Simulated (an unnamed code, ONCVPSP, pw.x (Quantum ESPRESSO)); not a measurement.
pw.x on bcc Al: one setting changed

Potential: optimised norm-conserving Vanderbilt (ONCV), ONCVPSP 4.0.1.1 (patched build), PBE; core [Ne], reference 3s2 3p1; waves: 3s: rc 2.10 bohr, ncon 3, nbas 6, qcut 2.7 1/bohr, 2 projectors, debl 0.8 Ha; 3p: rc 2.20 bohr, ncon 4, nbas 8, qcut 3.4 1/bohr, 2 projectors, debl 3.9 Ha; d scattering state at 0.08 Ha: rc 2.15 bohr, ncon 5, nbas 8, qcut 3.7 1/bohr, 2 projectors, debl 1.5 Ha; local part: polynomial inside 1.75 bohr (lpopt 3, dvloc0 0 Ha); core correction: none.

The reference run (k-mesh 14³, cutoffs 50/200 Ry, Fermi–Dirac 0.01 Ry, mixing_beta 0.4, conv_thr 1e-9, no spin) gives 0.78 GPa at 16.945 Å³/atom, where all-electron LAPW gives 0.07 GPa. This run, with its own iteration cap, changes k-mesh points per axis to 1, a wrong or extreme entry chosen on purpose.

```
&control
  calculation='scf', prefix='x', pseudo_dir='./', outdir='./tmp', tstress=.true., disk_io='none'
/
&system
  ibrav=0, nat=1, ntyp=1, ecutwfc=50, ecutrho=200, nbnd=8,
  occupations='smearing', smearing='fd', degauss=0.01
/
&electrons
  conv_thr=1e-09, mixing_beta=0.4, electron_maxstep=70
/
ATOMIC_SPECIES
Al 1.0 Al.UPF
CELL_PARAMETERS angstrom
  -1.61805716 1.61805716 1.61805716
  1.61805716 -1.61805716 1.61805716
  1.61805716 1.61805716 -1.61805716
ATOMIC_POSITIONS crystal
Al 0.0000 0.0000 0.0000
K_POINTS automatic
1 1 1 0 0 0
```

```bash
pw.x < Al.scf.in > Al.scf.out
```

How does the run end?

It converges in 7 iterations; the free energy moves by +3.77 eV/atom and the pressure by +3.74 GPa. The result is not a property of the crystal.

```
Message from routine setup:
     using ibrav=0 with symmetry is DISCOURAGED, use correct ibrav instead
     lattice parameter (alat)  =       5.2961  a.u.
     unit-cell volume          =     114.3505 (a.u.)^3
     number of electrons       =         3.00
     number of Kohn-Sham states=            8
     kinetic-energy cutoff     =      50.0000  Ry
     charge density cutoff     =     200.0000  Ry
     scf convergence threshold =      1.0E-09
     Exchange-correlation= PBE
     number of k points=     1  Fermi-Dirac smearing, width (Ry)=  0.0100
     iteration #  1     ecut=    50.00 Ry     beta= 0.40
     total energy              =      -3.86309457 Ry
     estimated scf accuracy    <       0.01162813 Ry
     iteration #  2     ecut=    50.00 Ry     beta= 0.40
     total energy              =      -3.86685588 Ry
     estimated scf accuracy    <       0.00435734 Ry
     iteration #  3     ecut=    50.00 Ry     beta= 0.40
     total energy              =      -3.86706297 Ry
     estimated scf accuracy    <       0.00000037 Ry
     iteration #  4     ecut=    50.00 Ry     beta= 0.40
     total energy              =      -3.86708329 Ry
     estimated scf accuracy    <       0.00000052 Ry
     iteration #  5     ecut=    50.00 Ry     beta= 0.40
     total energy              =      -3.86708338 Ry
     estimated scf accuracy    <       0.00000020 Ry
     iteration #  6     ecut=    50.00 Ry     beta= 0.40
     total energy              =      -3.86708340 Ry
     estimated scf accuracy    <       0.00000002 Ry
     iteration #  7     ecut=    50.00 Ry     beta= 0.40
     the Fermi energy is    20.4513 ev
!    total energy              =      -3.86708340 Ry
     estimated scf accuracy    <          7.5E-11 Ry
     smearing contrib. (-TS)   =      -0.02703754 Ry
     The total energy is F=E-TS. E is the sum of the following terms:
     one-electron contribution =       3.10802750 Ry
     hartree contribution      =       0.02339302 Ry
     xc contribution           =      -1.61560035 Ry
     ewald contribution        =      -5.35586604 Ry
     convergence has been achieved in   7 iterations
          total   stress  (Ry/bohr**3)                   (kbar)     P=       45.12
     Message from routine punch:
     Nothing written, as per user request (disk_io='none')
```

The run took about 0.4 s on one core of a shared host (Neoverse-N1, 64 threads, 124 GiB, load 61).

Quantum ESPRESSO was version 7.5.
